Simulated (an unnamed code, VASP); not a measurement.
One calculation of TlH, two programs

Contents of INCAR:

```
SYSTEM = TlH
PREC = Accurate ; ENCUT = 520
EDIFF = 1E-6 ; ISMEAR = 0
SIGMA = 0.05 ; LREAL = .FALSE.
LASPH = .TRUE. ; NELM = 60
ALGO = Normal ; ISIF = 2
LWAVE = .FALSE. ; LCHARG = .FALSE.
GGA = PE ; NBANDS = 14
```

KPOINTS

```
Automatic mesh
0
G
  6 6 6
  0 0 0
```

POSCAR

```
TlH
1.0
    0.0000000000      3.0415052427      3.0415052427
    3.0415052427      0.0000000000      3.0415052427
    3.0415052427      3.0415052427      0.0000000000
Tl H
1 1
Direct
    0.0000000000      0.0000000000      0.0000000000
    0.2500000000      0.2500000000      0.2500000000
```

Input for the unnamed code:

```yaml
crystal:
  lattice:
    - [0.0, 3.0415052427, 3.0415052427]
    - [3.0415052427, 0.0, 3.0415052427]
    - [3.0415052427, 3.0415052427, 0.0]
  atoms:
    - { symbol: Tl, position: [0.0, 0.0, 0.0] }
    - { symbol: H, position: [0.25, 0.25, 0.25] }
basis:
  ecutwfc: 420
kpoints:
  mp_grid: { grid: [6, 6, 6] }
hamiltonian:
  xc: pbe
scf:
  occupations: { method: gaussian, width: 0.05 }
output:
  forces: true
  stress: true
  eigenvalues: true
```

The cell comes from a database or a generator and needn't be the stable form of this composition.

Alike in both runs: task single point; functional PBE; k mesh 6 × 6 × 6; occupations gaussian, width 0.05 eV; no spin polarisation.

```csv
,VASP,unnamed code
version,VASP 6.6.1,unnamed code
potentials or method,"VASP PAW PBE potentials, release 64 (Tl_d, H)","scalar-relativistic, plane waves, PAW"
plane-wave cutoff (eV),520,420
valence electrons in the cell,14,14
```

|  | VASP | unnamed code | unnamed code less VASP |
| --- | --- | --- | --- |
| gap on the k mesh at the Fermi level (eV) | none | none | - |
| pressure (GPa) | -2.3 | -2.3 | +0.05 |

A gap of «none» marks a metal or a gap that the smearing closes.

Spin-orbit coupling is left out, which matters for the levels of Tl.
